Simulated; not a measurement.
# Convex hull of Na–W

All numbers below come from DFT PBE, scalar-relativistic, plane waves, PAW. All cells share a 420 eV cutoff and Γ-centred k meshes spaced at most about 0.3 Å⁻¹ (about 0.25 or finer for metals, 2π included). No spin polarisation.

Formation energies are uncorrected and refer to the elements' standard structures at the same level.

These are static total energies at zero pressure. These runs have no spin–orbit coupling, which can matter for W.

Database cells and invented structures were relaxed alike (other known phases may be missing); the table has the lowest at each composition. The lowest database cell of Na (-0.001) lies slightly below the reference, and the hull starts from that value.

| phase | lowest structure | reached from | V (Å³/atom) | ΔE_f (eV/atom) | above hull (eV/atom) | gap on mesh (eV) |
| --- | --- | --- | --- | --- | --- | --- |
| Na7W | Fm-3m (No. 225) | Zn7Tc type (Fm-3m) | 28.6 | 0.818 | 0.819 | 0.00 |
| Na3W | Pm-3m (No. 221) | Cu3Au (L1_2) type (Pm-3m) | 24.4 | 1.621 | 1.622 | 0.00 |
| Na2W | I4/mmm (No. 139) | Ti2Pd type (I4/mmm) | 21.5 | 0.914 | 0.915 | 0.00 |
| NaW | Cmmm (No. 65) | random cell with space group Imma | 18.8 | 0.970 | 0.971 | 0.00 |
| NaW2 | P6/mmm (No. 191) | ThCu2 type (P6/mmm) | 17.4 | 1.087 | 1.087 | 0.00 |
| Na2W5 | P4/mmm (No. 123) | random cell | 19.4 | 1.764 | 1.764 | 0.00 |
| NaW3 | Pm-3m (No. 221) | Cu3Au (L1_2) type (Pm-3m) | 16.6 | 1.183 | 1.184 | 0.00 |

No compound lies below the elements; the nearest is Na7W at 0.818 eV/atom.

Na7W in this cell would release 0.82 eV/atom by parting into 87.5 % Na + 12.5 % W (shares of atoms). Na2W in this cell would release 0.91 eV/atom by parting into 66.7 % Na + 33.3 % W (shares of atoms). NaW in this cell would release 0.97 eV/atom by parting into 50.0 % Na + 50.0 % W (shares of atoms). Some structure types and database cells were kept out of the candidates from the start, so a known form may be missing.
